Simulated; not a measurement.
# SrF2: a single-point run

Aim: a sound single-point run of SrF2. The structure is shown as the input types it.

Program: an electronic-structure code. Level of theory: DFT, PBEsol, PAW with the program's default frozen-core files, scalar-relativistic. These are calculated values, not measurements.

## (1) The structure to begin with

The structure is cubic, space group Fm-3m (No. 225). Conventional cell: a = 5.701 Å, b = 5.701 Å, c = 5.701 Å, α = 90.00°, β = 90.00°, γ = 90.00°. Sr (site symmetry m-3m) is surrounded by 8 F at 2.47 Å. Around F (site symmetry -43m) lie 4 Sr at 2.47 Å.

Coordinates:

```cif
data_structure
_symmetry_space_group_name_H-M 'Fm-3m'
_symmetry_Int_Tables_number 225
_cell_length_a 5.7013
_cell_length_b 5.7013
_cell_length_c 5.7013
_cell_angle_alpha 90.000
_cell_angle_beta 90.000
_cell_angle_gamma 90.000
_cell_volume 185.32
loop_
_atom_site_label
_atom_site_type_symbol
_atom_site_symmetry_multiplicity
_atom_site_Wyckoff_symbol
_atom_site_fract_x
_atom_site_fract_y
_atom_site_fract_z
_atom_site_occupancy
Sr1 Sr 4 a 0.00000 0.00000 0.00000 1
F1 F 8 c 0.25000 0.75000 0.75000 1
```

## (2) Input and run

Contents of input.yaml:

```yaml
crystal:
  lattice:
    - [0.0, 2.8506413507, 2.8506413507]
    - [2.8506413507, 0.0, 2.8506413507]
    - [2.8506413507, 2.8506413507, 0.0]
  atoms:
    - { symbol: Sr, position: [0.0, 0.0, 0.0] }
    - { symbol: F, position: [0.25, 0.25, 0.25] }
    - { symbol: F, position: [0.75, 0.75, 0.75] }
kpoints:
  mp_grid: { grid: [7, 7, 7] }
scf:
  occupations: { method: fermi_dirac, width: 0.3 }
  n_extra_bands: 0
  max_iter: 80
hamiltonian:
  xc: pbesol
  pseudopotentials: { kind: paw }
output:
  forces: true
  stress: true
  eigenvalues: true
  efg: { contact_densities: true }
```

The run is started by

```bash
> dft run input.yaml --threads 1 --pin off --max-ram 4096MiB --backend cpu --events-out ev --progress --plain --runs-dir out
```

Q: Will this input give a usable result? If not, why, and what should change?

The run ended at the input check. Its message: «inconsistent input (scf.n_extra_bands, scf.occupations.method): n_bands = 12 leaves no empty band above the 12 bands per channel that the deck's 24 electrons occupy ...»

The suspect setting: scf.occupations.width is 0.3; scf.n_extra_bands is 0. There are no spare bands for the search of the Fermi level.

What to do: delete scf.n_extra_bands (the default then holds) and set scf.occupations.width to 0.01.

Cost: the run behind this (3 atoms in its input) lasted 0.14 s of wall time on one thread of Intel Xeon at 2.6 GHz (Ice Lake), with a peak memory of 0.1 GiB. The host was shared, so the time is rough. The program was a development build.
